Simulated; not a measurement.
GaN: settings compared

The command:

```bash
dft run input.yaml --threads 1 --pin off --max-ram 2560MiB --backend cpu --events-out ev --progress --plain --runs-dir out
```

input.yaml:

```yaml
crystal:
  lattice:
    - [1.5257911, 2.7833565, -0.07430839]
    - [-1.59795844, 2.8250221, -0.05337579]
    - [-0.03400463, -0.1197581, 5.25724509]
  atoms:
    - { symbol: Ga, position: [0.16746, 0.412934, 0.982721] }
    - { symbol: Ga, position: [0.64745, 0.682965, 0.51885] }
    - { symbol: "N", position: [0.324771, 0.361927, 0.405632] }
    - { symbol: "N", position: [0.629565, 0.687409, 0.850181] }
kpoints:
  mp_grid: { grid: [7, 6, 4], shift: [0.0, 0.0, 0.0] }
magnetization:
  spin_polarized: false
scf:
  occupations: { method: fermi_dirac }
hamiltonian:
  pseudopotentials: { kind: paw }
  xc: r2scan
basis:
  ecutwfc: 500
output:
  forces: true
  stress: true
  eigenvalues: true
```

Origin of the cell: a known structure type with other elements, at an estimated volume, so it need not be a known compound.

The smearing width isn't typed, so it takes its default of 0.1 eV.

Output of this run (shortened):

```
SCF iter   1: F=—  HF=-8350.206517 eV  Δρ=1.29e-2  dr2=3.46e-2  dr2_τ=2.51e-1
SCF iter   2: F=—  HF=-8350.268121 eV  Δρ=5.83e-3  dr2=9.88e-3  dr2_τ=3.58e-4
SCF iter   3: F=—  HF=-8350.267450 eV  Δρ=3.62e-3  dr2=2.65e-3  dr2_τ=1.01e-4
SCF iter   4: F=—  HF=-8350.267414 eV  Δρ=3.75e-4  dr2=4.69e-5  dr2_τ=1.66e-5
SCF iter   5: F=—  HF=-8350.267446 eV  Δρ=1.65e-4  dr2=7.22e-6  dr2_τ=5.75e-7
SCF iter   6: F=—  HF=-8350.267453 eV  Δρ=4.60e-5  dr2=7.86e-7  dr2_τ=6.23e-8
SCF iter   7: F=-8350.267453 eV  HF=-8350.267453 eV  Δρ=1.45e-5  dr2=8.80e-8  dr2_τ=4.34e-9
SCF 1 converged in 7 iterations: F = -8350.267453 eV  dr2 = 8.80e-8
SCF converged after 7 iterations
Free energy (F): -8350.267453 eV
Harris-Foulkes:  -8350.267453 eV  (|F-HF|=1.90e-8)
Internal energy: -8350.267440 eV  (E = F + TS)
E sigma→0 (E₀):  -8350.267446 eV
Entropy (-TS):   -0.000013 eV (-0.003 meV/atom)
Fermi energy:    10.536160 eV
--- Per-component energies (eV) ---
  E_band       = -41.891094
  E_kinetic    = 498.279730
  E_local      = -4041.406530  (includes V_loc(G=0)·N_el)
  E_nonlocal   = 952.764313
  E_hartree    = 1860.631373
  E_xc         = -245.079596
  E_vxc        = -289.456058  (∫ρ·V_xc dr)
  E_paw        = -4271.862490  (= ΣΔE_a)
  E_vpaw       = -899.217232  (= ΣTr[D̂ρ^β])
  E_aug_tail   = -0.000048  (compensation charges beyond the density's cutoff)
  E_vtau       = 15.882473  (kinetic-family band-sum trace: ∫τ·v_τ [+ j·A + Jᵃ·Aᵃ] dr)
  E_ewald      = -3102.228923
  E_core_change = -1.365269  (= ΣΔE_core)
  E_smearing   = -0.000013  (= −TS)
  Σ components = -8350.267453   (vs F -8350.267453, Δ=0.00e0)
--- Forces (eV/Å), atoms counted from 1 ---
  atom   1  Ga     9.124013     5.196228     5.496149
  atom   2  Ga    -0.388200     0.872148    -4.457912
  atom   3  N     -0.219536    -1.404962    -2.507583
  atom   4  N     -8.516308    -4.663484     1.469270
  max |Σ_I F_I| component: 7.52e-5 eV/Å
--- Stress (GPa, compression-positive) ---
       30.120791      20.423395      18.083864
       20.423391       7.314972      13.513851
       18.083855      13.513840      22.281592
  P = ⅓ Tr σ = 19.9058 GPa (199.058 kbar)
```

The same input was run again with these changes:

1. `kpoints.mp_grid.grid` [7, 6, 4] → [10, 9, 6]; `kpoints.mp_grid.shift` [0.0, 0.0, 0.0] → [0.5, 0.5, 0.5]
2. `scf.mixing.preconditioner` default → local_kerker; `kpoints.mp_grid.grid` [7, 6, 4] → [9, 8, 5]
3. `scf.lower_state_search` default → light; `scf.mixing.algorithm` default → anderson; `scf.mixing.beta` default → 0.5; `scf.mixing.preconditioner` default → kerker
4. `scf.convergence.dr2_threshold` default → 1.0e-14; `scf.max_iter` default → 60

| run | end | SCF iterations | P (GPa) | max force component (eV/Å) | gap on mesh (eV) | moment (μB) | ΔE(σ→0) (meV/atom) |
| --- | --- | --- | --- | --- | --- | --- | --- |
| base | converged | 7 | 19.91 | 9.124 | 1.59 | – | 0 |
| 1 | converged | 7 | 19.92 | 9.124 | 2.06 | – | -0.44 |
| 2 | converged | 7 | 19.92 | 9.124 | 1.59 | – | -0.36 |
| 3 | converged | 10 | 19.91 | 9.124 | 1.59 | – | 0.00 |
| 4 | converged | 15 | 19.91 | 9.124 | 1.59 | – | 0.00 |

Energies are compared only where functional, datasets, charge and starting cell are the same.

Caveats of the base run: the given cell is far from equilibrium, with atoms too close or a volume far off.

The base run ran for 23 s on 1 thread of Arm Neoverse V1, with other jobs on the host, peak memory 0.48 GiB, from the program's own first density.
